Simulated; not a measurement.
Computed with an electronic-structure code, DFT PBE, scalar-relativistic, plane waves, PAW. All cells share a 420 eV cutoff and Γ-centred k meshes spaced at most about 0.3 Å⁻¹ (about 0.25 or finer for metals, 2π included). No spin polarisation.

Temperature and zero-point effects are left out.

Compare these two cells of Al₂InSb₃, each relaxed at this level.

A.

Space group Pmm2 (No. 25). a = 5.854 Å, b = 8.924 Å, c = 3.029 Å, α = 90.00°, β = 90.00°, γ = 90.00°
```tsv
atom	site	symmetry	x	y	z
Al	2g	m..	0.0000	0.6651	0.2762
In	1a	mm2	0.0000	0.0000	0.7699
Sb	1c	mm2	0.5000	0.0000	0.0672
Sb	2h	m..	0.5000	0.6672	0.1803
```

B.

Space group P3m1 (No. 156). a = 4.481 Å, b = 4.481 Å, c = 22.174 Å, α = 90.00°, β = 90.00°, γ = 120.00°
| atom | site | symmetry | x | y | z |
| --- | --- | --- | --- | --- | --- |
| Al | 1a | 3m. | 0.0000 | 0.0000 | 0.5001 |
| Al | 1c | 3m. | 0.6667 | 0.3333 | 0.9997 |
| Al | 1c | 3m. | 0.6667 | 0.3333 | 0.3384 |
| Al | 1c | 3m. | 0.6667 | 0.3333 | 0.6614 |
| In | 1a | 3m. | 0.0000 | 0.0000 | 0.1704 |
| In | 1a | 3m. | 0.0000 | 0.0000 | 0.8319 |
| Sb | 1a | 3m. | 0.0000 | 0.0000 | 0.2996 |
| Sb | 1a | 3m. | 0.0000 | 0.0000 | 0.6223 |
| Sb | 1a | 3m. | 0.0000 | 0.0000 | 0.9612 |
| Sb | 1c | 3m. | 0.6667 | 0.3333 | 0.1214 |
| Sb | 1c | 3m. | 0.6667 | 0.3333 | 0.4607 |
| Sb | 1c | 3m. | 0.6667 | 0.3333 | 0.7830 |

Question: Which is lower in energy, and by how much?

Answer: B is lower, by 0.31 eV/atom. A has space group Pmm2 (No. 25), 26.4 Å³/atom and no gap on its mesh; B has Al and In ordered on wurtzite sites, space group P3m1 (No. 156), 32.1 Å³/atom and a gap of 0.42 eV. Counting Sb atoms around Al and In (those within 1.25 times the shortest such distance or 1.15 times the sum of covalent radii, 1.27 where that leaves under three; a plus sign parts nearer from farther groups), A has Al 2, In 2+2 and B has Al 4, In 4. A holds Sb–Sb nets (shortest 2.98 Å); in B the shortest Sb–Sb distance is 4.39 Å. The lower one is the more open, so pressure narrows the difference. In A, around Al lie 2 Sb at 2.94 Å, 3 Al at 2.95–3.03 Å and 2 In at 3.34–3.36 Å; In is surrounded by 2 In at 3.03 Å, 2 Sb at 3.06 Å, 4 Al at 3.34–3.36 Å and 2 Sb at 3.62 Å; Sb on a site of symmetry mm2 has 4 Sb at 2.99–3.03 Å, 2 In at 3.06 Å and 2 In at 3.62 Å; 1 more site not described. In B, Al on its first site has 4 Sb at 2.71–2.73 Å; In on its first site is surrounded by 4 Sb at 2.81–2.87 Å; Sb on its first site has 3 Al at 2.73 Å and 1 In at 2.87 Å; 9 more sites not described. Both come from invented guesses. The lowest form computed isn't among them: it has Al and In ordered on zinc blende sites, space group I-4m2 (No. 119), 32.1 Å³/atom and lies 15 meV/atom below the best shown.

These runs have no spin–orbit coupling, which can matter for Sb. Kohn–Sham gaps at this level usually fall short of measured ones. The missing spin–orbit coupling can work the other way here. Cells relaxed within their symmetry can be saddle points. Some types were kept out of the candidates beforehand, so the set may lack a known form.
